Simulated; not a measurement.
# ScAl3N4: what a guessed cell relaxes into, part 2 of 2

Aim: relax a trial structure of ScAl3N4 and see where it ends.

DFT PBE, scalar-relativistic, plane waves, PAW.

**4. Final relaxation**

The end of the coarse run is made exact in the group found at a tolerance of 0.06 Å and reduced to its primitive cell.

Contents of input.yaml:

```yaml
crystal:
  lattice:
    - [-2.1267641112, 2.1267641112, 4.1290782488]
    - [2.1267641112, -2.1267641112, 4.1290782488]
    - [2.1267641112, 2.1267641112, -4.1290782488]
  atoms:
    - { symbol: Sc, position: [0.5, 0.5, 0.0] }
    - { symbol: Al, position: [0.75, 0.25, 0.5] }
    - { symbol: Al, position: [0.25, 0.75, 0.5] }
    - { symbol: Al, position: [0.0, 0.0, 0.0] }
    - { symbol: "N", position: [0.5, 0.0, 0.5] }
    - { symbol: "N", position: [0.0, 0.5, 0.5] }
    - { symbol: "N", position: [0.2375500574, 0.2375500574, 0.0] }
    - { symbol: "N", position: [0.7624499426, 0.7624499426, 0.0] }
basis:
  ecutwfc: 420
kpoints:
  mp_grid: { grid: [10, 10, 10] }
hamiltonian:
  xc: pbe
scf:
  occupations: { method: gaussian, width: 0.02 }
output:
  forces: true
  stress: true
  eigenvalues: true
relax:
  adjacent_minimum: "off"
  f_tol: 0.01
  max_steps: 80
  cell: { stress_tol: 0.05 }
```

The run is started by

```bash
dft run input.yaml --threads 1 --pin off --max-ram 2560MiB --backend cpu --events-out ev --progress --plain --runs-dir out
```

The log of the run:

```text
Warning: RAYON_NUM_THREADS=1 ignored (pool sized by the plan → 1); use --threads N
Engine: dft, aarch64-unknown-linux-gnu
Pseudopotentials: kind: paw
Pseudopotential: Sc, paw, valence charge 11, recommended cutoff 420 eV (normal), Sc.paw
Pseudopotential: Al, paw, valence charge 3, recommended cutoff 420 eV (normal), Al.paw
Pseudopotential: N, paw, valence charge 5, recommended cutoff 420 eV (normal), N.paw
Functional definition: PBE
  parameter kappa = 0.804
  parameter beta = 0.06672455060314922
  exchange = pbe_x(kappa = kappa, mu = beta*pi^2/3)
  correlation = pbe_c(beta = beta)
Crystal: 8 atoms, lattice volume = 74.705 Å³
Basis set: ecut = 420 eV, 1469 PW (Γ), exchange–correlation on 72×72×72 points (8 copies of the dense FFT grid, shifted against one another)
Bands: 28, of which v1, the nominal top of the filled ones, is band 20 counted from 1 (19 counted from 0)
Symmetry: 16 space group operations
Space group: I4/mmm (ITA 139), of the structure as read, at distance tolerance 4.2e-5 Å
k-points: 102 of 1000
Non-local potential: Sc, projectors of the file, l = 0: 3, l = 1: 2, l = 2: 3, l = 3: 1
Non-local potential: Al, projectors of the file, l = 0: 2, l = 1: 2, l = 2: 1
Non-local potential: N, projectors of the file, l = 0: 2, l = 1: 2, l = 2: 1
PAW form: soft (Blöchl's): semilocal exchange-correlation on the pseudo side does not see the compensation charge
PAW one-centre angular grid: Sc, 590 points (default); XC on 64 Gauss nodes
PAW one-centre angular grid: Al, 110 points (default); XC on 64 Gauss nodes
PAW one-centre angular grid: N, 110 points (default); XC on 64 Gauss nodes
Initial density: superposition of atomic densities (neutral atoms: chi_scale 0, normalization atom), corrected by the library's trained network
Initial wavefunctions: pseudopotential atomic-orbital guess
Functional: x = pbe(κ = 0.804, μ = 0.2195149727645171), c = pbe(β = 0.06672455060314922)
SCF iter   1: F=—  HF=-5294.395999 eV  |F-HF|=—  |Δ(HF+E_count)|=         —  Δρ=2.23e-3  dr2=1.18e-3  ethr=1.77e-3  ⟨swp⟩=8.3  Hψ=15458  notcnv=0  defer=2
preconditioner: auto → none  [insulator: Δε(μ)=1.967 eV  Ē_g=11.684 eV  σ=0.020 eV  W_gap=1.00  n_scr=14 (ndim 8)  ℏωp=24.3 eV  f_vac=0.000  D(μ)=0.00/eV (n_scr^D=0)  ε∞_Penn≈5.3]
SCF iter   2: F=—  HF=-5294.395687 eV  |F-HF|=—  |Δ(HF+E_count)|=   3.12e-4  Δρ=1.01e-3  dr2=1.79e-4  ethr=2.94e-6  ⟨swp⟩=2.7  Hψ=5413  notcnv=0  defer=154
SCF iter   3: F=—  HF=-5294.395822 eV  |F-HF|=—  |Δ(HF+E_count)|=   1.35e-4  Δρ=2.16e-4  dr2=2.08e-5  ethr=4.46e-7  ⟨swp⟩=2.8  Hψ=4447  notcnv=0  defer=154
SCF iter   4: F=—  HF=-5294.395900 eV  |F-HF|=—  |Δ(HF+E_count)|=   7.80e-5  Δρ=2.92e-5  dr2=3.30e-7  ethr=5.20e-8  ⟨swp⟩=2.1  Hψ=3911  notcnv=0  defer=154
iter 5 did not close the SCF: its close was put off for the readings that it lacked (scf_convergence_deferred on its scf_iter line)
SCF iter   5: F=-5294.395900 eV  HF=-5294.395900 eV  |F-HF|=2.39e-8  |Δ(HF+E_count)|=   2.31e-7  Δρ=5.99e-6  dr2=3.12e-8  ethr=8.26e-10  ⟨swp⟩=2.0  Hψ=4199  notcnv=0  defer=154
SCF iter   6: F=-5294.395900 eV  HF=-5294.395900 eV  |F-HF|=4.46e-11  |Δ(HF+E_count)|=   1.05e-8  Δρ=1.19e-6  dr2=6.64e-10  ethr=7.79e-11  ⟨swp⟩=7.2  Hψ=11700  notcnv=0
SCF 1 converged in 6 iterations: F = -5294.395900 eV  dr2 = 6.64e-10
relax step   1: F+E_penalty+E_count = -5294.39590002 eV  Δ(F+E_penalty+E_count) = +0.000e0 eV  max|allowed force component| = 1.011e-3 eV/Å  Δτ_max = 0.0000 Å  P = -0.011 GPa  Ω = 74.705 Å³  (6 SCF iters, dr2 threshold 1.00e-7 eV, accepted)
Initial density: handed on by an earlier stage of this run
Initial wavefunctions: pseudopotential atomic-orbital guess (no wavefunctions were taken with the density)
iter 1 solved again at ethr=4.42e-9 eV; its pass at ethr=3.10e-3 eV (dr2=1.77e-6 eV) is discarded
SCF iter   1: F=—  HF=-5294.395826 eV  |F-HF|=—  |Δ(HF+E_count)|=         —  Δρ=3.61e-6  dr2=7.18e-9  ethr=4.42e-9  ⟨swp⟩=3.6  Hψ=24105  notcnv=0
preconditioner: auto → none  [insulator: Δε(μ)=1.963 eV  Ē_g=11.682 eV  σ=0.020 eV  W_gap=1.00  n_scr=14 (ndim 8)  ℏωp=24.3 eV  f_vac=0.000  D(μ)=0.00/eV (n_scr^D=0)  ε∞_Penn≈5.3]
SCF iter   2: F=—  HF=-5294.395900 eV  |F-HF|=—  |Δ(HF+E_count)|=   7.43e-5  Δρ=2.04e-6  dr2=2.64e-9  ethr=1.80e-11  ⟨swp⟩=3.1  Hψ=5513  notcnv=0
SCF iter   3: F=—  HF=-5294.395900 eV  |F-HF|=—  |Δ(HF+E_count)|=  3.89e-10  Δρ=1.14e-6  dr2=6.44e-10  ethr=6.61e-12  ⟨swp⟩=2.3  Hψ=4213  notcnv=0
iter 4 did not close the SCF: its close was put off for the readings that it lacked (scf_convergence_deferred on its scf_iter line)
SCF iter   4: F=-5294.395900 eV  HF=-5294.395900 eV  |F-HF|=1.27e-11  |Δ(HF+E_count)|=  6.37e-11  Δρ=3.83e-7  dr2=5.81e-11  ethr=1.61e-12  ⟨swp⟩=2.2  Hψ=4092  notcnv=0
iter 5 did not close the SCF: its close was put off for the readings that it lacked (scf_convergence_deferred on its scf_iter line)
SCF iter   5: F=-5294.395900 eV  HF=-5294.395900 eV  |F-HF|=2.73e-12  |Δ(HF+E_count)|=  2.91e-11  Δρ=9.56e-8  dr2=4.90e-12  ethr=1.00e-12  ⟨swp⟩=1.0  Hψ=2856  notcnv=0
iter 6 did not close the SCF: its close was put off for the readings that it lacked (scf_convergence_deferred on its scf_iter line)
SCF iter   6: F=-5294.395900 eV  HF=-5294.395900 eV  |F-HF|=0.00e0  |Δ(HF+E_count)|=    0.00e0  Δρ=1.64e-8  dr2=8.94e-14  ethr=1.00e-12  ⟨swp⟩=1.0  Hψ=2856  notcnv=0
iter 7 did not close the SCF: its close was put off for the readings that it lacked (scf_convergence_deferred on its scf_iter line)
SCF iter   7: F=-5294.395900 eV  HF=-5294.395900 eV  |F-HF|=0.00e0  |Δ(HF+E_count)|=    0.00e0  Δρ=8.78e-9  dr2=3.28e-14  ethr=1.00e-12  ⟨swp⟩=1.0  Hψ=2856  notcnv=0
SCF iter   8: F=-5294.395900 eV  HF=-5294.395900 eV  |F-HF|=0.00e0  |Δ(HF+E_count)|=    0.00e0  Δρ=3.69e-9  dr2=6.80e-15  ethr=1.00e-12  ⟨swp⟩=1.1  Hψ=6145  notcnv=0
SCF 2 converged in 8 iterations: F = -5294.395900 eV  dr2 = 6.80e-15
relax step   2: F+E_penalty+E_count = -5294.39590002 eV  Δ(F+E_penalty+E_count) = -2.319e-10 eV  max|allowed force component| = 1.023e-3 eV/Å  Δτ_max = 0.0000 Å  P = -0.011 GPa  Ω = 74.705 Å³  stress off target by 2.33e-2 GPa  SCF on the basis re-selected at this cell (its energy is not comparable with the rows above)  (8 SCF iters)
basis re-selected at this cell: Δ(F+E_penalty+E_count) = -2.319e-10 eV, ΔP = +0.000 GPa vs the last step (what re-selecting the basis moved, of the pressure what is left beyond the Pulay correction that the steps carried, after the strain that the cell walked since its last selection, with what the two solves' SCF thresholds leave and, on support functions, any second-order correction that the steps lacked; it is no measure of the basis error at this ecutwfc). This SCF's stress stands 2.33e-2 GPa from its target on what of the cell is left free (relax.cell.stress_tol is 5.00e-2 GPa) and its largest allowed force component is 1.02e-3 eV/Å (relax.f_tol is 1.00e-2 eV/Å): within both
SCF converged after 8 iterations
Free energy (F): -5294.395900 eV
Harris-Foulkes:  -5294.395900 eV  (|F-HF|=0.00e0)
Internal energy: -5294.395900 eV  (E = F + TS)
E sigma→0 (E₀):  -5294.395900 eV
Fermi energy:    12.421834 eV
--- Per-component energies (eV) ---
  E_band       = 7.692646
  E_kinetic    = 877.995543
  E_local      = -1535.509355  (includes V_loc(G=0)·N_el)
  E_nonlocal   = 286.871890
  E_hartree    = 558.004851
  E_xc         = -474.636767
  E_vxc        = -536.335660  (∫ρ·V_xc dr)
  E_paw        = -2865.135051  (= ΣΔE_a)
  E_vpaw       = -201.339868  (= ΣTr[D̂ρ^β])
  E_aug_tail   = 0.000397  (compensation charges beyond the density's cutoff)
  E_ewald      = -2141.987408
  E_smearing   = -0.000000  (= −TS)
  E_closure    = 0.000000  (closes the sum)
  Σ components = -5294.395900   (vs F -5294.395900, Δ=0.00e0)
--- Forces (eV/Å), atoms counted from 1 ---
  atom   1  Sc     0.00000000     0.00000000     0.00000000
  atom   2  Al     0.00000000     0.00000000     0.00000000
  atom   3  Al     0.00000000     0.00000000     0.00000000
  atom   4  Al    -0.00000000     0.00000000     0.00000000
  atom   5  N      0.00000000     0.00000000     0.00000000
  atom   6  N      0.00000000     0.00000000     0.00000000
  atom   7  N     -0.00000000     0.00000000     0.00102286
  atom   8  N     -0.00000000    -0.00000000    -0.00102286
  max |Σ_I F_I| component: 1.04e-17 eV/Å
--- Stress (GPa, compression-positive) ---
       -0.023306       0.000000      -0.000000
        0.000000      -0.023306      -0.000000
        0.000000      -0.000000       0.012874
  P = ⅓ Tr σ = -0.0112 GPa (-0.112 kbar)
--- Band table (eV; the first three rows and the last of 102) ---
  k-point 0: bands = ["-36.3025", "-15.1537", "-15.0851", "-15.0851", "-5.0275", "-1.9582", "-1.7481", "-1.6045", "5.4855", "5.8078", "5.8078", "6.9876", "6.9876", "7.1564", "7.7650", "9.4591", "9.4591", "11.0088", "11.4404", "11.4404", "13.4031", "14.6943", "15.3714", "15.3714", "16.1187", "17.1786", "18.0372", "18.4704"]
  k-point 1: bands = ["-36.3022", "-15.1536", "-15.0930", "-15.0919", "-4.8994", "-1.9537", "-1.7156", "-1.6988", "5.2317", "5.5524", "6.1317", "6.2881", "7.1774", "7.8092", "8.2517", "8.9602", "9.4320", "10.8232", "10.8335", "11.2326", "13.8872", "15.1839", "15.3785", "15.4436", "16.3074", "17.5605", "18.1761", "18.7230"]
  k-point 2: bands = ["-36.3016", "-15.1535", "-15.1131", "-15.1097", "-4.5315", "-1.9396", "-1.9241", "-1.6570", "4.4257", "5.3465", "5.7896", "6.9846", "7.7069", "7.7661", "8.7889", "8.8722", "9.3074", "9.6297", "10.3358", "10.8478", "14.7612", "15.4776", "15.6521", "16.1494", "16.8761", "18.4335", "18.5722", "19.2714"]
  k-point 101: bands = ["-36.3022", "-15.1735", "-15.0869", "-15.0869", "-3.6417", "-3.5623", "-2.1077", "-1.6770", "5.0669", "5.0669", "7.2386", "7.3588", "8.3760", "9.1441", "9.1441", "9.2779", "9.3399", "9.3399", "10.8531", "10.8531", "13.5942", "13.5942", "13.8651", "14.5048", "16.1418", "17.2193", "17.5746", "18.2432"]
--- Relaxed structure (1 steps of the walk, 1 accepted, 1 SCFs on fresh bases) ---
  F+E_penalty+E_count = -5294.39590002 eV   max|allowed force component| = 1.023e-3 eV/Å   (the final SCF, on the basis selected at the relaxed cell)
  cell:  # Å, volume = 74.7054 Å³
    - [-2.1267641112, 2.1267641112, 4.1290782488]
    - [2.1267641112, -2.1267641112, 4.1290782488]
    - [2.1267641112, 2.1267641112, -4.1290782488]
  atoms:
    - { symbol: Sc, position: [0.49999999999999994, 0.49999999999999994, 0.0] }
    - { symbol: Al, position: [0.75, 0.24999999999999997, 0.5] }
    - { symbol: Al, position: [0.24999999999999997, 0.75, 0.5] }
    - { symbol: Al, position: [0.0, 0.0, 0.0] }
    - { symbol: N, position: [0.5, 0.0, 0.5] }
    - { symbol: N, position: [0.0, 0.5, 0.5] }
    - { symbol: N, position: [0.23755005739999996, 0.23755005739999996, 0.0] }
    - { symbol: N, position: [0.7624499425999999, 0.7624499425999999, 0.0] }
```

Run time: 33 s. Hardware: 1 thread of Arm Neoverse V1, shared host; peak memory 0.47 GiB.

The steps of the relaxation:

| step | E - E(step 1) (eV/cell) | largest force component (eV/Å) | pressure (GPa) | volume (Å³) |
| --- | --- | --- | --- | --- |
| 1 | 0.0000 | 0.0010 | -0.01 | 74.71 |
| 2 | 0.0000 | 0.0010 | -0.01 | 74.71 |

Step 1 is the start. Step 2 repeats the geometry before it on a plane-wave basis chosen anew for that cell, so its energy need not be comparable with the rows above.

Lengths and angles in the start's conventional setting:

|  | before | after | change |
| --- | --- | --- | --- |
| a (Å) | 4.254 | 4.254 | 0.0 % |
| b (Å) | 4.254 | 4.254 | 0.0 % |
| c (Å) | 8.258 | 8.258 | 0.0 % |
| volume (Å³/atom) | 9.34 | 9.34 | 0.0 % |
| shortest distance (Å) | 1.962 | 1.962 | 0.0 % |
| space group (0.01 Å) | I4/mmm | I4/mmm | same |

The run keeps the 16 symmetry operations of the start, so it could not have lowered the symmetry.

**5. What came out**

The summary covers parts 1 to 2. Changes of volume or cell count from the first structure of part 1.

| quantity | value |
| --- | --- |
| symmetry at the end (tolerance 0.02 Å) | space group I4/mmm (No. 139) |
| conventional cell | a = 4.254 Å, b = 4.254 Å, c = 8.258 Å, α = 90.00°, β = 90.00°, γ = 90.00° |
| volume | 9.34 Å³/atom |
| energy over the elements (uncorrected; H, N, O, F and Cl as molecules) | -1.25 eV/atom |
| gap on the mesh | 1.96 eV |

The space group I4/mmm (No. 139) is kept, and the volume per atom shrinks by 29.8 % from the first guess. It lies below the elements, which doesn't yet make it stable: competing phases were not computed in this session. No finished test with a distortion of lower symmetry is shown, so the end may be a saddle point.
